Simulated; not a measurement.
The calculation used an electronic-structure code, DFT PBE, scalar-relativistic, plane waves, PAW. The screen uses 420 eV, coarse Γ-centred meshes (up to 0.6 Å⁻¹ on the start cell), Gaussian smearing of 0.2 eV, tolerances of 0.08 eV/Å and 0.8 GPa and 16 steps at most, with the symmetry of each start kept. No spin polarisation. Energies are free energies per atom, good to about 0.1 eV/atom between metallic cells, end volumes are rough, and groups of ends are read at 0.1 Å.

Two trial cells of Nb₃C₅, not yet relaxed:

Cell 1.

```xyz
8
Lattice="3.8097 0.0000 0.0000 0.0000 3.9200 0.0000 0.0000 0.0000 7.8942" Properties=species:S:1:pos:R:3 pbc="T T T"
Nb    0.0000    1.9600    6.0396
Nb    0.0000    1.9600    1.8546
Nb    1.9049    1.9600    3.9471
C     0.0000    0.0000    3.9471
C     0.0000    0.0000    0.0000
C     1.9049    1.9600    0.0000
C     1.9049    0.0000    5.8593
C     1.9049    0.0000    2.0349
```

Cell 2.

```xyz
8
Lattice="0.0000 3.9767 3.9767 3.9767 0.0000 3.9767 3.9767 3.9767 0.0000" Properties=species:S:1:pos:R:3 pbc="T T T"
Nb    5.9650    5.9650    5.9650
Nb    0.0000    0.0000    0.0000
Nb    3.9767    3.9767    3.9767
C     1.9883    1.9883    1.9883
C     2.8667    2.8667    2.8667
C     5.0866    5.0866    2.8667
C     5.0866    2.8667    5.0866
C     2.8667    5.0866    5.0866
```

Task: Does the order of the two change on relaxation?

Result: As given, cell 2 is lower by 0.58 eV/atom. Relaxed, cell 1 is lower by 1.10 eV/atom, so the order turns round. Cell 1 goes from Pmmm at 14.7 Å³/atom to Pmmm at 10.1 Å³/atom and gains 1.82 eV/atom. Cell 2 goes from F-43m at 15.7 Å³/atom to F-43m at 14.1 Å³/atom and gains 0.14 eV/atom. The closest pair in cell 1 goes from Nb–C at 2.66 Å to Nb–C and C–C at 2.13 Å. The closest pair in cell 2 goes from C–C at 1.52 Å to C–C at 1.41 Å. At the end: counting C atoms around Nb (those within 1.25 times the shortest such distance or 1.15 times the sum of covalent radii; a plus sign parts nearer from farther groups; the shortest distance is added where it exceeds 1.18 times the sum of covalent radii; a slash parts the counts of unlike sites), cell 1 has Nb 4+4/8 and cell 2 has Nb 4/16 from 3.1 Å/12+6 from 3.2 Å. Cell 2 holds C–C units of three or more atoms (shortest 1.41 Å); in cell 1 the shortest C–C distance is 2.13 Å. The lowest end among all the guesses of this search lies 0.38 eV/atom under the better of the two.

Cost: of two of the runs behind this (PBE cell relaxation; inputs of 8 atoms), the shorter needed 21 s of wall time and the longer 59 s, on one thread of Arm Neoverse V2. Launch command: `dft run input.yaml --threads 1 --pin off --max-ram 2560MiB --backend cpu --events-out ev --progress --plain --runs-dir out`. The hosts were shared, and the program was a development build.
